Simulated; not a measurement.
Level of theory: DFT PBE, scalar-relativistic, plane waves, PAW. Cutoff 420 eV, Γ-centred meshes of about 0.25 Å⁻¹ or finer for metals and 0.3 Å⁻¹ for insulators (2π included), Gaussian smearing. No spin polarisation.

Temperature and zero-point effects are left out.

Two relaxed structures of TePd₂Se₅:

A.

```
Te Pd Se
1.0
     3.86146    0.00000    0.00000
    -1.93073    3.34412    0.00000
     0.00000    0.00000   14.75452
Te Pd Se
1 2 5
Cartesian
  0.0000 0.0000 0.0000
  1.9307 1.1147 8.9498
  0.0000 2.2294 5.8047
  1.9307 1.1147 13.0255
  0.0000 2.2294 1.7290
  0.0000 0.0000 7.3773
  0.0000 2.2294 10.0982
  1.9307 1.1147 4.6564
```

B.

```
Te Pd Se
1.0
     5.87694    0.00000    0.00000
     0.78369    6.10332    0.00000
     0.04226    0.03988    6.16227
Te Pd Se
1 2 5
Direct
  0.00000 0.50000 0.00000
  0.00000 0.00000 0.00000
  0.50000 0.00000 0.50000
  0.39205 0.90247 0.13484
  0.60795 0.09753 0.86516
  0.12550 0.87960 0.61846
  0.87450 0.12040 0.38154
  0.50000 0.50000 0.00000
```

**Question.** Which form is favoured at zero pressure, and by what margin per atom?

**Answer.** A is lower, by 17 meV/atom. A has space group P-3m1 (No. 164), 23.8 Å³/atom and no gap on its mesh; B has space group P-1 (No. 2), 27.6 Å³/atom and no gap. Counting Se atoms around Pd and Te (those within 1.25 times the shortest such distance or 1.15 times the sum of covalent radii, 1.27 where that leaves under three; a plus sign parts nearer from farther groups), A has Te 6, Pd 6 and B has Te 2+2, Pd 4. B holds Se–Se chains (shortest 2.44 Å); in A the shortest Se–Se distance is 3.52 Å. In A, Te has 6 Se at 2.82 Å; Pd is surrounded by 3 Se at 2.51 Å and 3 Se at 2.73 Å; around Se on a site of symmetry 3m lie 3 Te at 2.82 Å; 2 more sites not described. In B, Te is surrounded by 2 Se at 2.94 Å, 2 Pd at 3.08 Å, 2 Se at 3.44 Å and 2 Se at 3.69 Å; Pd on its first site is surrounded by 4 Se at 2.45–2.55 Å and 2 Te at 3.08 Å; Se on a site of symmetry 1 is surrounded by 2 Pd at 2.44–2.45 Å, 2 Se at 2.48–2.62 Å, 4 Se at 3.37–3.63 Å and 1 Te at 3.69 Å; 3 more sites not described. Both come from trial cells of a structure search, whose lowest cell (Cmcm, 22.7 Å³/atom) lies 15 meV/atom below the lower of the two.

The k mesh leaves some 4 meV/atom of noise in the energy of each metallic cell. No dispersion correction is applied, so the spacing and binding between layers, chains or molecules are poorly described (P-3m1), and this can change margins and order among such cells. Spin–orbit coupling, which can matter for Te, is left out. Trial moments fell under 0.15 μB along the way in P-3m1; another start might hold them. Cells relaxed within their symmetry can be saddle points. Some structure types and database cells were kept out of the candidates from the start, so a known form may be missing.

Wall time of the runs, where recorded: PBE single point (2 runs, 8 atoms), 44 s each on one thread; PBE cell relaxation (3 runs, 8 to 16 atoms), 2.9 to 5.8 min each on 1 to 4 threads. They ran on Arm Neoverse V2. Launch command of the longest: `dft run input.yaml --threads 4 --pin off --max-ram 10240MiB --backend cpu --events-out ev --progress --plain --runs-dir out`. This isn't a like-for-like benchmark. The hosts were shared, so the times are rough. The program was a development build.
